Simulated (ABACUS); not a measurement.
# TiP (F-43m) in ABACUS: notebook

The runs below take TiP through single point, with RPBE, RPBE+D3.

Everything below comes from runs of ABACUS 3.10.1. Logs are shortened: lines on timing, memory, paths and dates and some standing lists are left out, and cuts for length are marked.

## (1) Starting point

The structure is cubic, space group F-43m (No. 216). The conventional cell has a = 5.551 Å, b = 5.551 Å, c = 5.551 Å, α = 90.00°, β = 90.00°, γ = 90.00°. Around Ti (site symmetry -43m) lie 4 P at 2.40 Å. Around P (site symmetry -43m) lie 4 Ti at 2.40 Å.

The cell was built by a generator and needn't be a form met in nature.

## (2) Single point, RPBE

INPUT

```
INPUT_PARAMETERS
suffix              TiP
calculation         scf
basis_type          pw
pseudo_dir          ./
symmetry            1
dft_functional      GGA_X_RPBE+GGA_C_PBE
ecutwfc             84
pseudo_rcut         7
nspin               1
nbands              13
ks_solver           dav
smearing_method     fd
smearing_sigma      0.00367493
scf_thr             1e-08
scf_nmax            100
mixing_type         broyden
mixing_beta         0.7
cal_force           1
cal_stress          1
kpar                4
```

STRU

```
ATOMIC_SPECIES
Ti 47.8670 Ti.upf
P 30.9738 P.upf

LATTICE_CONSTANT
7.4169235160

LATTICE_VECTORS
0.0000000000 0.7071067812 0.7071067812
0.7071067812 0.0000000000 0.7071067812
0.7071067812 0.7071067812 0.0000000000

ATOMIC_POSITIONS
Cartesian

Ti
0.0
1
0.7071067812 0.7071067812 0.7071067812 1 1 1

P
0.0
1
0.3535533906 0.3535533906 0.3535533906 1 1 1
```

KPT

```
K_POINTS
0
Gamma
8 8 8 0 0 0
```

Potentials or basis: PseudoDojo NC SR 0.4.1 PBE standard, plane waves.

Command:

```sh
> OMP_NUM_THREADS=1 mpirun -np 4 abacus > log
```

running log:

```text
ABACUS v3.10.1

               Atomic-orbital Based Ab-initio Computation at UStc

 ------------------------------------------------------------------------------------

 READING GENERAL INFORMATION
                           global_out_dir = OUT.TiP/
                           global_in_card = INPUT
                               pseudo_dir = ./
                              orbital_dir =
                                    DSIZE = 4
                                    GSIZE = 1

 READING UNITCELL INFORMATION
                                    ntype = 2
                  lattice constant (Bohr) = 7.41692
              lattice constant (Angstrom) = 3.92487

 READING ATOM TYPE 1
                               atom label = Ti
                      L=0, number of zeta = 1
                      L=1, number of zeta = 1
                      L=2, number of zeta = 1
             number of atom for this type = 1

 READING ATOM TYPE 2
                               atom label = P
                      L=0, number of zeta = 1
                      L=1, number of zeta = 1
                      L=2, number of zeta = 1
             number of atom for this type = 1

                        TOTAL ATOM NUMBER = 2
CARTESIAN COORDINATES ( UNIT =       7.416923516000 Bohr ).
    atom                   x                   y                   z     mag                  vx                  vy                  vz
tauc_Ti1            0.7071067812        0.7071067812        0.7071067812  0.0000        0.0000000000        0.0000000000        0.0000000000
tauc_P1            0.3535533906        0.3535533906        0.3535533906  0.0000        0.0000000000        0.0000000000        0.0000000000

                          Volume (Bohr^3) = 288.507
                             Volume (A^3) = 42.7523

 Lattice vectors: (Cartesian coordinate: in unit of a_0)
                   +0           +0.707107           +0.707107
            +0.707107                  +0           +0.707107
            +0.707107           +0.707107                  +0
 Reciprocal vectors: (Cartesian coordinate: in unit of 2 pi/a_0)
            -0.707107           +0.707107           +0.707107
            +0.707107           -0.707107           +0.707107
            +0.707107           +0.707107           -0.707107
 The esolver type has been set to : ksdft_pw

                PAO radial cut off (Bohr) = 7

 Read in pseudopotential file is Ti.upf
                     pseudopotential type = NC
          exchange-correlation functional = PBE
                 nonlocal core correction = 1
                        valence electrons = 12
[... 216 lines left out ...]
     dq(describe PAO in reciprocal space) = 0.01
                                    max q = 1104

 number of pseudo atomic orbitals for Ti is 4
WARNING: norm of atomic wavefunction # 3 of atomic type Ti is 0.999499, renormalized
WARNING: norm of atomic wavefunction # 4 of atomic type Ti is 0.990412, renormalized

 number of pseudo atomic orbitals for P is 2
WARNING: norm of atomic wavefunction # 1 of atomic type P is 0.999978, renormalized
WARNING: norm of atomic wavefunction # 2 of atomic type P is 0.998948, renormalized

 -------------------------------------------
 SELF-CONSISTENT
 -------------------------------------------
                                 init_chg = atomic

 PW ALGORITHM --------------- ION=   1  ELEC=   1--------------------------------

 Density error is 0.229478235179
                          Error Threshold = 0.01
----------------------------------------------------------
     Energy           Rydberg                 eV
----------------------------------------------------------
 E_KohnSham     -132.5957418823      -1804.0576201371
 E_Harris       -135.4536483453      -1842.9414323840
 E_Fermi        0.6224238310         8.4685106722
----------------------------------------------------------
[... 87 lines left out ...]
 Density error is 7.82253073648e-09
                          Error Threshold = 1.40553901389e-09
----------------------------------------------------------
     Energy           Rydberg                 eV
----------------------------------------------------------
 E_KohnSham     -132.6957987636      -1805.4189638459
 E_KS(sigma->0) -132.6951953693      -1805.4107542452
 E_Harris       -132.6950989085      -1805.4094418287
 E_band         -16.0274210183       -218.0642500934
 E_one_elec     -63.9888804038       -870.6133821317
 E_Hartree      35.9542712791        489.1829568334
 E_xc           -21.6144538147       -294.0797310372
 E_Ewald        -83.0455290356       -1129.8923883090
 E_entropy(-TS) -0.0012067886        -0.0164192014
 E_descf        0.0000000000         0.0000000000
 E_exx          0.0000000000         0.0000000000
 E_Fermi        0.5964758720         8.1154705790
----------------------------------------------------------

 charge density convergence is achieved
 final etot is -1805.4189638 eV
 EFERMI = 8.115470579 eV

 STATE ENERGY(eV) AND OCCUPATIONS    NSPIN == 1
 1/8 kpoint (Cartesian) = 0.0000 0.0000 0.0000 (3719 pws)
       1       -49.4423     0.00390625
       2       -25.6814     0.00390625
       3       -25.6814     0.00390625
       4       -25.6814     0.00390625
       5       -3.00852     0.00390625
       6        5.37151     0.00390625
       7        5.37151     0.00390625
       8        5.37151     0.00390625
       9        8.58568    3.21738e-07
      10        8.58568    3.21738e-07
      11        11.7230    1.80716e-34
      12        12.8417    3.46811e-44
      13        12.8417    3.46811e-44
[... 61 lines left out ...]
 6/8 kpoint (Cartesian) = 0.0000 0.0000 0.17678 (3747 pws)
       1       -49.4418      0.0234375
       2       -25.6871      0.0234375
       3       -25.6835      0.0234375
       4       -25.6835      0.0234375
       5       -2.82408      0.0234375
       6        5.04870      0.0234375
       7        5.44637      0.0234375
       8        5.44637      0.0234375
       9        8.36328    0.000163837
      10        8.67430    3.28082e-07
      11        11.9432    1.32732e-35
      12        12.2079    6.66046e-38
      13        12.2079    6.66046e-38

[... levels at 2 further k points ...]

------------------------------------------------------------------------------------------
 TOTAL-FORCE (eV/Angstrom)
------------------------------------------------------------------------------------------
                       Ti1         0.0000000000         0.0000000000         0.0000000000
                        P1         0.0000000000         0.0000000000         0.0000000000
------------------------------------------------------------------------------------------

----------------------------------------------------------------
 TOTAL-STRESS (KBAR)
----------------------------------------------------------------
        17.8113993584         0.0000000000        -0.0000000000
        -0.0000000000        17.8113993584         0.0000000000
        -0.0000000000         0.0000000000        17.8113993584
----------------------------------------------------------------
 TOTAL-PRESSURE: 17.811399 KBAR

 --------------------------------------------
 !FINAL_ETOT_IS -1805.4189638458897207 eV
 --------------------------------------------
```

It took 17 s on 4 MPI ranks of Intel Xeon Platinum 8375C at 2.90GHz (Ice Lake), shared host; peak memory 0.36 GiB.

What came out:

```yaml
Free_energy: -1805.4190 eV
Pressure: 1.8 GPa
Band_gap_on_the_k_mesh: none (metal or under the smearing width)
```

Caveat: the potentials were made for another functional, which shifts forces and pressure.

## (3) Single point, RPBE+D3

Edit INPUT of step 2 so:

```diff
@@ -20,2 +20,5 @@
 cal_stress          1
-kpar                4
+vdw_method          d3_0
+out_chg             1
+out_pot             2
+out_elf             1
```

STRU is that of step 2.

KPT is that of step 2.

Potentials or basis: PseudoDojo NC SR 0.4.1 PBE standard, plane waves.

Command:

```sh
> OMP_NUM_THREADS=1 mpirun -np 4 abacus > log
```

Wall time 16 s (4 MPI ranks of Intel Xeon Platinum 8375C at 2.90GHz (Ice Lake), shared host); peak memory 0.28 GiB.

Results (log left out):

```yaml
Free_energy: -1806.3640 eV
Pressure: -2.2 GPa
Band_gap_on_the_k_mesh: none (metal or under the smearing width)
Dispersion_energy_per_atom: -0.473 eV
```

Levels at points of the mesh, in eV from the Fermi level:
```csv
k point,band 5,band 6,band 7,band 8,band 9,band 10,band 11,band 12
"(0.00, 0.00, 0.00)",-11.12,-2.74,-2.74,-2.74,0.47,0.47,3.61,4.73
"(0.50, 0.50, 0.50)",-10.03,-4.23,-2.44,-2.44,0.73,0.73,0.87,2.97
"(0.50, 0.50, 0.00)",-9.67,-4.34,-1.96,-1.96,-0.64,1.05,1.13,1.41
```

Caveat: the potentials were made for another functional, which shifts forces and pressure; pairwise dispersion overbinds metals, which lowers pressure and volume.
